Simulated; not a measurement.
The calculation used an electronic-structure code, DFT PBE, scalar-relativistic, plane waves, PAW. Settings: cutoff 420 eV, Γ-centred meshes spaced at most about 0.3 Å⁻¹, and about 0.25 Å⁻¹ or finer for metals (2π included), Gaussian smearing. No spin polarisation.

All energies are static (0 K, no zero-point motion).

**Question.** Which of these relaxed structures of La4Hf2O is the lowest in energy?
A.

Space group I-42m (No. 121). a = 8.762 Å, b = 8.762 Å, c = 5.634 Å, α = 90.00°, β = 90.00°, γ = 90.00°
| atom | site | symmetry | x | y | z |
| --- | --- | --- | --- | --- | --- |
| La | 8i | ..m | 0.6529 | 0.6529 | 0.7466 |
| Hf | 4c | 222. | 0.0000 | 0.5000 | 0.5000 |
| O | 2a | -42m | 0.0000 | 0.0000 | 0.0000 |

B.

Space group P-3m1 (No. 164). a = 3.516 Å, b = 3.516 Å, c = 17.740 Å, α = 90.00°, β = 90.00°, γ = 120.00°
```csv
atom,site,symmetry,x,y,z
La,2d,3m.,0.6667,0.3333,0.9147
La,2c,3m.,0.0000,0.0000,0.7219
Hf,2d,3m.,0.6667,0.3333,0.5659
O,1a,-3m.,0.0000,0.0000,0.0000
```

C.

Space group R-3m:H (No. 166). a = 3.525 Å, b = 3.525 Å, c = 53.327 Å, α = 90.00°, β = 90.00°, γ = 120.00°
| atom | site | symmetry | x | y | z |
| --- | --- | --- | --- | --- | --- |
| La | 6c | 3m | 0.3333 | 0.6667 | 0.3050 |
| La | 6c | 3m | 0.6667 | 0.3333 | 0.2398 |
| Hf | 6c | 3m | 0.0000 | 0.0000 | 0.1886 |
| O | 3a | -3m | 0.0000 | 0.0000 | 0.0000 |

**Answer.** C. The next of these, B, lies 23 meV/atom higher. Counting Hf or La atoms around O (for each partner element, those within 1.25 times its shortest distance or 1.15 times the sum of covalent radii, where it is the nearest in units of that sum or under 1.3): C has O 6; B has O 6; A has O 4. All come from invented guesses. The lowest form computed isn't among them: it has space group P4/mmm (No. 123), 26.8 Å³/atom and lies 16 meV/atom below the best shown.

The k mesh leaves some 4 meV/atom of noise in the energy of each metallic cell. Spin–orbit coupling, which can matter for Hf, is left out. Cells relaxed within their symmetry can be saddle points. Some structure types and database cells were kept out of the candidates from the start, so a known form may be missing.
